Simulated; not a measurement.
Energy ranking of BeSn2S3 structures

Level of theory: DFT PBE, scalar-relativistic, plane waves, PAW. Settings: cutoff 420 eV, Γ-centred meshes spaced at most about 0.3 Å⁻¹ (2π included), Gaussian smearing. No spin polarisation.

Energies over the elements count from the elements' standard structures at the same level, with no fitted energy shifts. The references include grey tin.

Temperature and zero-point effects are left out. Only the structures computed here compete, so a lower one can exist. No dispersion correction is applied, so the spacing and binding between layers, chains or molecules are poorly described (Cm at 28.3 Å³/atom, Cm at 27.3 Å³/atom, P31m, Pm), and this can change margins and order among such cells. Kohn–Sham gaps at this level usually fall short of measured ones. The reference form of S is held partly by dispersion forces, which this level lacks.

Invented guesses were relaxed alike, and ends that match in structure were merged. ΔE counts from the first row. Coordination counts S atoms around Be and Sn (those within 1.25 times the shortest such distance or 1.15 times the sum of covalent radii, 1.27 where that leaves under three; a plus sign parts nearer from farther groups; a slash parts the counts of unlike sites). The ends were matched against large subsets of the Crystallography Open Database and the Materials Project, so a missing match doesn't prove that a structure is unreported.

```tsv
#	reached from	type and space group	atoms	Å³/atom	coordination	ΔE (meV/atom)	gap on mesh (eV)	in databases
1	random cell	Cm (No. 8)	6	28.3	Be 3, Sn 3	0	1.06	no match
2	a relaxed cell, shaken at random and relaxed again	Cm (No. 8)	6	27.3	Be 3, Sn 3	2	0.72	no match
3	random cell	P31m (No. 157)	6	26.7	Be 3, Sn 3	5	1.22	no match
4	Fe2AsS3 type (Pm)	Pm (No. 6)	6	26.5	Be 3, Sn 3/2+3	47	0.59	no match
```

The first two are tied within the noise. The first: Space group Cm (No. 8), monoclinic, a = 18.056 Å, b = 3.640 Å, c = 5.266 Å, β = 100.9°. Be has 3 S at 2.03–2.05 Å; Sn on its first site is surrounded by 3 S at 2.62–2.63 Å; around Sn on its second site lie 3 S at 2.60–2.68 Å; around S on its first site lie 2 Be at 2.05 Å and 1 Sn at 2.68 Å; S on its second site is surrounded by 1 Be at 2.03 Å and 2 Sn at 2.62 Å; 1 more site not described. Its energy over the elements is −0.516 eV/atom. Whether it is stable depends on the other phases of the system, which aren't compared here. An observed structure of this formula, if there is one, may be missing.

```
Be Sn S
1.0
     9.02815   -1.82003    0.00000
     9.02815    1.82003    0.00000
    -0.99632    0.00000    5.17045
Be Sn S
1 2 3
Direct
  0.02595 0.02595 0.53584
  0.64270 0.64270 0.21495
  0.33471 0.33471 0.61542
  0.47265 0.47265 0.49678
  0.13971 0.13971 0.57158
  0.79025 0.79025 0.26685
```

The second: Space group Cm (No. 8), monoclinic, a = 18.100 Å, b = 3.650 Å, c = 5.111 Å, β = 104.2°. Be is surrounded by 3 S at 2.03–2.06 Å; around Sn on its first site lie 3 S at 2.61–2.70 Å; Sn on its second site is surrounded by 3 S at 2.63 Å; S on its first site is surrounded by 1 Be at 2.03 Å and 2 Sn at 2.63 Å; 2 more sites not described. Counting S atoms around Be and Sn, the first and the second both have Be 3, Sn 3. Cells relaxed within their symmetry can be saddle points.
